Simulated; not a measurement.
## Relaxing Sb2Pt3

All numbers below come from an electronic-structure code, DFT PBE, scalar-relativistic, plane waves, PAW. Cutoff 420 eV, Γ-centred k mesh, Gaussian smearing, no spin polarisation in the final step.

Sb2Pt3 was placed on the sites of a reported Zr3Ga2 cell (P4/mbm, No. 127), with Sb in place of Ga, Pt in place of Zr, at a guessed volume.

```
Sb Pt
1.0
     7.47249    0.00000    0.00000
     0.00000    7.47249    0.00000
     0.00000    0.00000    3.75404
Sb Pt
4 6
Direct
  0.38000 0.88000 0.00000
  0.12000 0.38000 0.00000
  0.62000 0.12000 0.00000
  0.88000 0.62000 0.00000
  0.00000 0.00000 0.00000
  0.50000 0.50000 0.00000
  0.18000 0.68000 0.50000
  0.32000 0.18000 0.50000
  0.82000 0.32000 0.50000
  0.68000 0.82000 0.50000
```

Cell and atoms relax at zero pressure; the relaxation can't lower the symmetry of the start. After a coarse first stage the cell is made exact in the group found at 0.06 Å.

Formation energies are uncorrected and refer to the elements' standard structures at the same level.

Q: What does it relax into?

A: It keeps P4/mbm (No. 127). Conventional cell: a = 7.419 Å, c = 3.606 Å. Sb is coordinated by 8 Pt at 2.74–2.89 Å; around Pt on Wyckoff site a (2 atoms of the primitive cell) lie 4 Sb at 2.76 Å and 10 Pt at 3.41–3.61 Å; Pt on Wyckoff site h (4 atoms of the primitive cell) is coordinated by 6 Sb at 2.74–2.89 Å and 1 Pt at 2.82 Å.

```xyz
10
Lattice="7.4190 0.0000 0.0000 0.0000 7.4190 0.0000 0.0000 0.0000 3.6059" Properties=species:S:1:pos:R:3 pbc="T T T"
Sb    2.4558    6.1653    0.0000
Sb    1.2537    2.4558    0.0000
Sb    4.9632    1.2537    0.0000
Sb    6.1653    4.9632    0.0000
Pt    0.0000    0.0000    0.0000
Pt    3.7095    3.7095    0.0000
Pt    0.9966    4.7061    1.8029
Pt    2.7129    0.9966    1.8029
Pt    6.4224    2.7129    1.8029
Pt    4.7061    6.4224    1.8029
```

Q: What are its volume, energy, density and gap?

A: The volume per atom is 19.85 Å³ and the density is 13.87 g/cm³. The energy over the elements is 0.02 eV/atom and the gap on the 6×6×10 mesh is 0 eV (a metal).

The final run used a 6×6×10 mesh on its 10-atom cell and 0.10 eV smearing. The k mesh leaves about 4 meV/atom of noise in metals. Spin–orbit coupling is left out. A structure relaxed within its symmetry needn't be a true minimum.

Run times: 6 timed runs behind this needed 4.2 s to 9.4 min of wall time each (median 89 s), on one thread (processor not recorded). Among them: PBE single point, 42 s; PBE cell relaxation (3 runs), 2.3 to 9.4 min each. Launch command of the longest: `dft run input.yaml --threads 1 --pin off --max-ram 2560MiB --backend cpu --events-out ev --progress --plain --runs-dir out`. Each time covers all that its run computed. The program was a development build.
